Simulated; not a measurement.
Input and output for rocksalt ZrN (100), 1 layer: DFT, PBE, all-electron LAPW, scalar-relativistic.

The slab is cut from a bulk crystal relaxed on PAW files (its atoms may have been relaxed since), whose type needn't be the stable one.

Command: `dft run input.yaml --threads 1 --pin off --max-ram 3584MiB --backend cpu --events-out ev --progress --plain --runs-dir out` It took 22 s on 1 thread of Intel(R) Xeon(R) 6975P-C (Granite Rapids), on a shared host, peak memory 0.64 GiB.

```yaml
crystal:
  lattice:
    - [3.248950256, 0.0, 0.0]
    - [0.0, 3.248950256, 0.0]
    - [0.0, 0.0, 16.0]
  atoms:
    - { symbol: Zr, position: [0.25, 0.25, 0.5] }
    - { symbol: "N", position: [0.75, 0.75, 0.5] }
kpoints:
  mp_grid: { grid: [10, 10, 1] }
scf:
  occupations: { method: fermi_dirac, width: 0.05 }
hamiltonian:
  xc: pbe
  pseudopotentials: { kind: all_electron, lapw: { basis_error: 0.001 } }
output:
  forces: true
  stress: true
  eigenvalues: true
  populations: true
  dos: { projected: true, de: 0.2, e_range: [-14, 8] }
efield:
  axis: 3
  amplitude: 0
  dipole_correction: true
```

Output:

```
Zr: projections on atomic orbitals take those of the free atom 1s2 2s2 2p6 3s2 3p6 3d10 4s2 4p6 4d2 5s2, of charge +0.00 (hamiltonian.pseudopotentials.projection_atoms)
N: projections on atomic orbitals take those of the free atom 1s2 2s2 2p3, of charge +0.00 (hamiltonian.pseudopotentials.projection_atoms)
LAPW: plane waves up to 8.561 Å⁻¹, error target 1.0e-3 eV per atom; small_component_spin mean_spin; N in spheres of 1.059 Å, 7 of its electrons in bands, Dirac shells []; Zr in spheres of 1.238 Å, 30 of its electrons in bands, Dirac shells [] (how accurate: hamiltonian.pseudopotentials.lapw.basis_error, Limitations)
Engine: dft
Pseudopotentials: kind: all_electron
Pseudopotential: Zr, LAPW, valence charge 30, lapw/all_electron/scalar/gaussian/Zr, Koelling and Harmon's equation, gaussian nucleus
Pseudopotential: N, LAPW, valence charge 7, lapw/all_electron/scalar/gaussian/N, Koelling and Harmon's equation, gaussian nucleus
Functional definition: PBE
  parameter kappa = 0.804
  parameter beta = 0.06672455060314922
  exchange = pbe_x(kappa = kappa, mu = beta*pi^2/3)
  correlation = pbe_c(beta = beta)
Crystal: 2 atoms, lattice volume = 168.891 Å³
Basis set: ecut = 279.2192083731675 eV, 1791 PW (Γ), exchange–correlation at level 2
Bands: 23, of which v1, the nominal top of the filled ones, is band 19 counted from 1 (18 counted from 0)
Symmetry: 8 space group operations
k-points: 21 of 100
Non-local potential: Zr, projectors of the file, none
Non-local potential: N, projectors of the file, none
Initial density: superposition of atomic densities (neutral atoms: chi_scale 0, normalization atom)
Initial wavefunctions: plane waves of lowest kinetic energy (no species holds an atomic orbital)
Functional: x = pbe(κ = 0.804, μ = 0.2195149727645171), c = pbe(β = 0.06672455060314922)
iter 1 solved again at ethr=2.75e-2 eV; its pass at ethr=1.00e-1 eV (dr2=1.02e1 eV) is discarded
SCF iter   1: F=—  HF=-99422.155533 eV  |F-HF|=—  |Δ(HF+E_count)|=         —  Δρ=5.43e-2  dr2=1.02e1  ethr=2.75e-2  p=-0.000 e·Å  D=-7.76e-16 V/Å  ΔV_dip=0.00 eV  dr2_dipole=5.46e-14  V_vac-E_F(+/−)=5.53/5.53 eV  ⟨swp⟩=2.0  Hψ=3032  notcnv=0
efield: sawtooth ramp at fractional position 0.9500 (placed from the atoms, in the widest stretch of the axis that holds none; the zero of the levels goes with the place), width 0.1000; the density the first Hamiltonian is built on has a dipole p = 0.000 e·Å; the dipole correction subtracts the counter field D = 3.68e-14 V/Å, which shifts the + side's vacuum level by -0.00 eV against the − side's; the planar-averaged density in the ramp window peaks in size at 2.5e-6 e/Å³
preconditioner: auto → LDOS  [metal: Δε(μ)=0.100 eV  Ē_g=7.738 eV  σ=0.050 eV  W_gap=0.40  n_scr=30 (ndim 8)  ℏωp=7.6 eV  f_vac=0.708  D(μ)=1.28/eV (n_scr^D=4)  β→1.0]
SCF iter   2: F=—  HF=-99422.571959 eV  |F-HF|=—  |Δ(HF+E_count)|=   4.16e-1  Δρ=6.58e-2  dr2=1.12e1  ethr=2.75e-2  p=-0.000 e·Å  D=-5.65e-6 V/Å  ΔV_dip=0.00 eV  dr2_dipole=6.76e-10  V_vac-E_F(+/−)=3.85/3.85 eV  ⟨swp⟩=3.2  Hψ=1456  notcnv=0
iter 3 solved again at ethr=2.81e-4 eV; its pass at ethr=2.75e-2 eV (dr2=1.04e-1 eV) is discarded
SCF iter   3: F=—  HF=-99418.435356 eV  |F-HF|=—  |Δ(HF+E_count)|=    4.14e0  Δρ=1.02e-2  dr2=1.03e-1  ethr=2.81e-4  p=-0.000 e·Å  D=-1.76e-6 V/Å  ΔV_dip=0.00 eV  dr2_dipole=3.87e-11  V_vac-E_F(+/−)=4.19/4.19 eV  ⟨swp⟩=2.9  Hψ=2502  notcnv=0
SCF iter   4: F=—  HF=-99418.373353 eV  |F-HF|=—  |Δ(HF+E_count)|=         —  Δρ=4.39e-3  dr2=4.93e-2  ethr=2.79e-4  p=-0.000 e·Å  D=-4.15e-7 V/Å  ΔV_dip=0.00 eV  dr2_dipole=3.21e-12  V_vac-E_F(+/−)=3.92/3.92 eV  ⟨swp⟩=3.0  Hψ=1637  notcnv=0
the basis was enlarged: its passes take 176.7 KiB over the memory plan, 1 of 1 planned eigensolver slots
SCF iter   5: F=—  HF=-99418.355628 eV  |F-HF|=—  |Δ(HF+E_count)|=   1.77e-2  Δρ=1.96e-3  dr2=1.05e-2  ethr=1.33e-4  p=-0.000 e·Å  D=-4.29e-8 V/Å  ΔV_dip=0.00 eV  dr2_dipole=2.28e-12  V_vac-E_F(+/−)=3.85/3.85 eV  ⟨swp⟩=2.4  Hψ=1553  notcnv=0
SCF iter   6: F=—  HF=-99418.353831 eV  |F-HF|=—  |Δ(HF+E_count)|=   1.80e-3  Δρ=3.10e-4  dr2=5.43e-4  ethr=2.85e-5  p=0.000 e·Å  D=2.71e-7 V/Å  ΔV_dip=-0.00 eV  dr2_dipole=2.24e-13  V_vac-E_F(+/−)=3.83/3.83 eV  ⟨swp⟩=2.8  Hψ=1489  notcnv=0
SCF iter   7: F=—  HF=-99418.353736 eV  |F-HF|=—  |Δ(HF+E_count)|=   9.49e-5  Δρ=1.12e-4  dr2=6.45e-5  ethr=1.47e-6  p=0.000 e·Å  D=2.01e-7 V/Å  ΔV_dip=-0.00 eV  dr2_dipole=5.12e-13  V_vac-E_F(+/−)=3.79/3.79 eV  ⟨swp⟩=3.0  Hψ=1533  notcnv=0
SCF iter   8: F=—  HF=-99418.353742 eV  |F-HF|=—  |Δ(HF+E_count)|=   6.49e-6  Δρ=8.34e-5  dr2=2.31e-5  ethr=1.74e-7  p=0.000 e·Å  D=6.15e-8 V/Å  ΔV_dip=-0.00 eV  dr2_dipole=1.93e-15  V_vac-E_F(+/−)=3.77/3.77 eV  ⟨swp⟩=3.0  Hψ=1550  notcnv=0
SCF iter   9: F=—  HF=-99418.353739 eV  |F-HF|=—  |Δ(HF+E_count)|=   2.75e-6  Δρ=1.17e-5  dr2=3.04e-7  ethr=6.24e-8  p=0.000 e·Å  D=1.38e-8 V/Å  ΔV_dip=-0.00 eV  dr2_dipole=4.48e-15  V_vac-E_F(+/−)=3.76/3.76 eV  ⟨swp⟩=2.9  Hψ=1480  notcnv=0
SCF iter  10: F=—  HF=-99418.353740 eV  |F-HF|=—  |Δ(HF+E_count)|=   2.42e-7  Δρ=6.02e-6  dr2=1.02e-7  ethr=8.21e-10  p=0.000 e·Å  D=1.50e-9 V/Å  ΔV_dip=-0.00 eV  dr2_dipole=5.62e-18  V_vac-E_F(+/−)=3.76/3.76 eV  ⟨swp⟩=3.0  Hψ=1540  notcnv=0
SCF iter  11: F=-99418.353740 eV  HF=-99418.353740 eV  |F-HF|=3.39e-9  |Δ(HF+E_count)|=   1.67e-8  Δρ=1.17e-6  dr2=2.55e-9  ethr=2.75e-10  p=-0.000 e·Å  D=-1.70e-9 V/Å  ΔV_dip=0.00 eV  dr2_dipole=1.15e-17  V_vac-E_F(+/−)=3.76/3.76 eV  ⟨swp⟩=3.0  Hψ=1514  notcnv=0
SCF 1 converged in 11 iterations: F = -99418.353740 eV  dr2 = 2.55e-9
SCF converged after 11 iterations
Free energy (F): -99418.353740 eV
Harris-Foulkes:  -99418.353740 eV  (|F-HF|=3.39e-9)
Internal energy: -99418.338808 eV  (E = F + TS)
E sigma→0 (E₀):  -99418.346274 eV
Entropy (-TS):   -0.014931 eV (-7.466 meV/atom)
Fermi energy:    -0.344820 eV
Dipole field:    D = -0.000000 V/Å  (p = -0.000000 e·Å, saw-weighted, corrected)
Work function:   Φ+ = 3.7605 eV   Φ− = 3.7606 eV
Levels:          The Fermi level and band energies are counted from a zero that moves with the ramp; work functions are not
--- Per-component energies (eV) ---
  E_band       = -5464.118866
  E_kinetic    = 102623.801924
  E_xc         = -3294.222525
  E_efield     = 0.000000  (sawtooth field / dipole correction)
  E_electrostatic = -198747.918208  (all electrons and nuclei)
  E_smearing   = -0.014931  (= −TS)
  E_closure    = 0.000000  (closes the sum)
  E_atoms      = -99401.554055  (free atoms, spherical and without spin; not in F)
  Σ components = -99418.353740   (vs F -99418.353740, Δ=0.00e0)
  Basis errors (estimates in eV, not in F): energy 5.0e-4 per atom: plane waves 4.6e-4 (2.9e-4 summed), levels above the bands 7.7e-25, relativity 3.9e-8, radial functions 4.1e-5, core shells 5.8e-10; eigenvalues (radial functions only) 3.9e-6; not estimated: angular momenta, meshes, grids; target (lapw.basis_error) 1.0e-3; muffin-tin radii N 1.059 Å, Zr 1.238 Å
--- Forces (eV/Å), atoms counted from 1 ---
  atom   1  Zr     0.00000000     0.00000000    -0.00000006
  atom   2  N      0.00000000     0.00000000    -0.00000005
  max |Σ_I F_I| component: 1.15e-7 eV/Å
--- Stress (GPa, compression-positive) ---
       -6.446572       0.000000       0.000000
        0.000000      -6.446572       0.000000
        0.000000       0.000000      -0.000565
  P = ⅓ Tr σ = -4.2979 GPa (-42.979 kbar)
--- Band table (eV; the first three rows and the last of 21) ---
  k-point 0: bands = ["-400.4732", "-377.1994", "-313.4126", "-313.3239", "-313.3239", "-170.5491", "-170.5395", "-170.5395", "-170.4712", "-170.4677", "-50.3681", "-28.5571", "-28.0521", "-28.0521", "-14.7603", "-3.3820", "-2.0923", "-2.0923", "-1.9829", "-1.1617", "1.5846", "1.5846", "2.0050"]
  k-point 1: bands = ["-400.4732", "-377.1994", "-313.4126", "-313.3239", "-313.3239", "-170.5491", "-170.5395", "-170.5395", "-170.4712", "-170.4677", "-50.3641", "-28.5525", "-28.1074", "-28.0455", "-14.6440", "-3.4500", "-2.9585", "-2.5211", "-1.2352", "-1.0654", "1.5978", "1.6173", "2.1330"]
  k-point 2: bands = ["-400.4732", "-377.1994", "-313.4126", "-313.3239", "-313.3239", "-170.5491", "-170.5395", "-170.5395", "-170.4712", "-170.4677", "-50.3537", "-28.5405", "-28.2491", "-28.0279", "-14.3309", "-4.0233", "-3.6301", "-3.3453", "-0.7942", "-0.2877", "1.7046", "1.7236", "2.4383"]
  k-point 20: bands = ["-400.4732", "-377.1994", "-313.4126", "-313.3239", "-313.3239", "-170.5491", "-170.5395", "-170.5395", "-170.4712", "-170.4677", "-50.2860", "-28.4663", "-28.4619", "-28.4619", "-14.4608", "-3.1688", "-3.1688", "-2.2080", "-0.6129", "-0.6129", "0.9284", "4.1110", "4.4995"]
--- Löwdin populations: 2 sites ---
  site symbol       q [e]
     0     Zr     39.0841
     1      N      7.8487
  spilling = 0.001429 (of n_electrons = 47.000000)
```

populations.tsv:

```
# site	symbol	l	j	q
# orbitals = lowdin
# n_electrons = 47.000000
# spilling = 0.001429
# projection_atom_Zr: 1s2 2s2 2p6 3s2 3p6 3d10 4s2 4p6 4d2 5s2
# projection_atom_N: 1s2 2s2 2p3
0	Zr	0_1S	-	1.999998
0	Zr	0_2S	-	1.999920
0	Zr	0_3S	-	1.998521
0	Zr	0_4S	-	1.968463
0	Zr	0_5S	-	0.581403
0	Zr	1_2P	-	6.000000
0	Zr	1_3P	-	5.999939
0	Zr	1_4P	-	5.989896
0	Zr	2_3D	-	9.999974
0	Zr	2_4D	-	2.546012
1	N	0_1S	-	1.997334
1	N	0_2S	-	1.630120
1	N	1_2P	-	4.221267
```

Next run (no images along the normal), as changes to the input before:

```diff
+  periodic: [true, true, false]
 kpoints:
   eigenvalues: true
-  populations: true
-  dos: { projected: true, de: 0.2, e_range: [-14, 8] }
-efield:
-  axis: 3
-  amplitude: 0
-  dipole_correction: true
```

Results part of the output:

```
Warning: crystal.periodic: the lattice vector that does not repeat stood 0.000° off the slab's normal, 16.000 Å along it as the deck builds it. The run solves the slab on a vector along the normal, 23.800 Å long, with every atom where it was (on the deck's vector they left 16.00 Å outside them, and the widest stretch free of ions among them is 0.00 Å). A fractional position that the run reports is
SCF 1 converged in 11 iterations: F = -99418.353729 eV  dr2 = 2.53e-9
SCF converged after 11 iterations
Free energy (F): -99418.353729 eV
Harris-Foulkes:  -99418.353729 eV  (|F-HF|=2.76e-10)
Internal energy: -99418.338798 eV  (E = F + TS)
E sigma→0 (E₀):  -99418.346263 eV
Entropy (-TS):   -0.014931 eV (-7.466 meV/atom)
Fermi energy:    -3.760301 eV
--- Per-component energies (eV) ---
  E_band       = -5590.491441
  E_kinetic    = 102623.802068
  E_xc         = -3294.222570
  E_electrostatic = -198747.918296  (all electrons and nuclei)
  E_smearing   = -0.014931  (= −TS)
  E_closure    = 0.000000  (closes the sum)
  E_atoms      = -99401.554055  (free atoms, spherical and without spin; not in F)
  Σ components = -99418.353729   (vs F -99418.353729, Δ=0.00e0)
  Basis errors (estimates in eV, not in F): energy 5.0e-4 per atom: plane waves 4.5e-4 (2.9e-4 summed), levels above the bands 7.7e-25, relativity 3.9e-8, radial functions 4.1e-5, core shells 5.8e-10; eigenvalues (radial functions only) 3.9e-6; not estimated: angular momenta, meshes, grids; target (lapw.basis_error) 1.0e-3; muffin-tin radii N 1.059 Å, Zr 1.238 Å
--- Forces (eV/Å), atoms counted from 1 ---
  atom   1  Zr     0.00000000    -0.00000000     0.00000000
  atom   2  N      0.00000000     0.00000000     0.00000000
  max |Σ_I F_I| component: 1.58e-30 eV/Å
--- 2D stress c σ (N/m, compression-positive) ---
      -10.314515       0.000000       0.000000
        0.000000     -10.314515       0.000000
        0.000000       0.000000       0.000000
  P = ½ c Tr σ = -10.3145 N/m
--- Band table (eV; the first three rows and the last of 21) ---
  k-point 0: bands = ["-403.8886", "-380.6148", "-316.8281", "-316.7394", "-316.7394", "-173.9645", "-173.9550", "-173.9550", "-173.8867", "-173.8832", "-53.7835", "-31.9726", "-31.4676", "-31.4676", "-18.1758", "-6.7975", "-5.5078", "-5.5078", "-5.3984", "-4.5772", "-1.8308", "-1.8308", "-1.4191"]
  k-point 1: bands = ["-403.8886", "-380.6148", "-316.8281", "-316.7394", "-316.7394", "-173.9645", "-173.9550", "-173.9550", "-173.8867", "-173.8832", "-53.7796", "-31.9680", "-31.5229", "-31.4609", "-18.0595", "-6.8654", "-6.3739", "-5.9366", "-4.6507", "-4.4809", "-1.8179", "-1.7982", "-1.2901"]
  k-point 2: bands = ["-403.8886", "-380.6148", "-316.8281", "-316.7394", "-316.7394", "-173.9645", "-173.9550", "-173.9550", "-173.8867", "-173.8832", "-53.7692", "-31.9560", "-31.6646", "-31.4433", "-17.7464", "-7.4388", "-7.0456", "-6.7608", "-4.2097", "-3.7031", "-1.7109", "-1.6921", "-0.9826"]
  k-point 20: bands = ["-403.8886", "-380.6148", "-316.8281", "-316.7394", "-316.7394", "-173.9645", "-173.9550", "-173.9550", "-173.8867", "-173.8832", "-53.7015", "-31.8818", "-31.8774", "-31.8774", "-17.8763", "-6.5843", "-6.5843", "-5.6235", "-4.0283", "-4.0283", "-2.4871", "0.6955", "1.0840"]
  the weakly bound empty levels are not read free of the cell's end (augmented_plane_waves)
```
